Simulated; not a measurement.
An input and the part of its output that reports the observables at the nuclei.

The cell is a structure deposited in the COD, relaxed with PBE at fixed cell and then changed (volume scaled by 0.96, ions relaxed).

```yaml
crystal:
  lattice:
    - [2.7470770864, 1.5860256953, 2.2665101066]
    - [-2.7470770864, 1.5860256953, 2.2665101066]
    - [0.0, -3.1720513906, 2.2665101066]
  atoms:
    - { symbol: Fe, position: [0.5, 0.5, 0.5], spin: 5.0 }
    - { symbol: Bi, position: [0.0, 0.0, 0.0] }
    - { symbol: O, position: [0.0, 0.5, 0.5] }
    - { symbol: O, position: [0.5, 0.0, 0.5] }
    - { symbol: O, position: [0.5, 0.5, 0.0] }
magnetization:
  spin_polarized: true
kpoints:
  mp_grid: { grid: [12, 12, 12] }
scf:
  occupations: { method: fermi_dirac, width: 0.05 }
hamiltonian:
  xc: pbe
  pseudopotentials: { kind: paw }
output:
  forces: true
  stress: true
  populations: true
  efg:
    quadrupole_moments_barn: { Fe: 0.16, Bi: -0.516, O: -0.02558 }
    contact_densities: true
relax:
  f_tol: 0.02
  max_steps: 60
```

The quadrupole moment typed for Fe is that of the 14.4 keV Mössbauer state of ⁵⁷Fe; the ground state has I = 1/2 and no quadrupole moment.

```sh
dft run input.yaml --threads 1 --pin off --max-ram 3072MiB --backend cpu --events-out ev --progress --plain --runs-dir out
```

The run relaxes the ions first, and the block belongs to the relaxed positions.

Of the output, the block on the nuclei alone is shown; the set-up, the SCF iterations, energies, forces and stress are cut.

```
--- PAW observables at the nuclei: V_zz in 10²¹ V/m², potentials from the cell's mean, atoms counted from 1 ---
  atom   1  Fe V_zz =    +0.006106   η = 0.0000   by run symmetry: allowed   C_q = +0.0236 MHz
            electrostatic potential = -3208.579294 V   contact ρ = 100568.618610 e/Å³   contact ρ_s (e/Å³): all electrons -1.831634, valence +4.969709
  atom   2  Bi V_zz =    +0.902354   η = 0.0000   by run symmetry: allowed   C_q = -11.2585 MHz
            electrostatic potential = -17831.114858 V   contact ρ = 17906886.510003 e/Å³   contact ρ_s (e/Å³): all electrons +2.069399, valence +2.060935
  atom   3  O  V_zz =    +4.460901   η = 0.0629   by run symmetry: allowed   C_q = -2.7592 MHz
            electrostatic potential = -628.912753 V   contact ρ = 2159.697602 e/Å³   contact ρ_s (e/Å³): all electrons +1.007202, valence +1.101699
  atom   4  O  V_zz =    +4.460901   η = 0.0629   by run symmetry: allowed   C_q = -2.7592 MHz
            electrostatic potential = -628.912753 V   contact ρ = 2159.697602 e/Å³   contact ρ_s (e/Å³): all electrons +1.007202, valence +1.101699
  atom   5  O  V_zz =    +4.460901   η = 0.0629   by run symmetry: allowed   C_q = -2.7592 MHz
            electrostatic potential = -628.912753 V   contact ρ = 2159.697602 e/Å³   contact ρ_s (e/Å³): all electrons +1.007202, valence +1.101699
```

The relaxation (1 step) took 54 s of wall time (51 s of CPU time) and 0.93 GiB at its peak, on 1 thread of Intel Xeon 6975P-C (Granite Rapids) (x86_64; 16 cores open to the job, memory cap 3.0 GiB, no GPU), a shared host with a load of 0.6 a core.

The run finds no gap above 0.1 eV (a metal, or nearly one), so the gradients can move by 10 % or more with the k-mesh. Spin–orbit coupling is left out, which by the program's warning shifts gradients at and beside heavy atoms such as Bi by some per cent, and by up to a factor of two. Semilocal functionals can leave a metal where correlation in the d or f shell opens a gap in the real compound, and that would change the values at and beside Fe. Measured BiFeO3 orders antiferromagnetically, but in this run all moments are parallel, as the start or the cell imposes: fields and spin densities carried over to other atoms belong to this order alone, and gaps, moments and gradients can differ too.
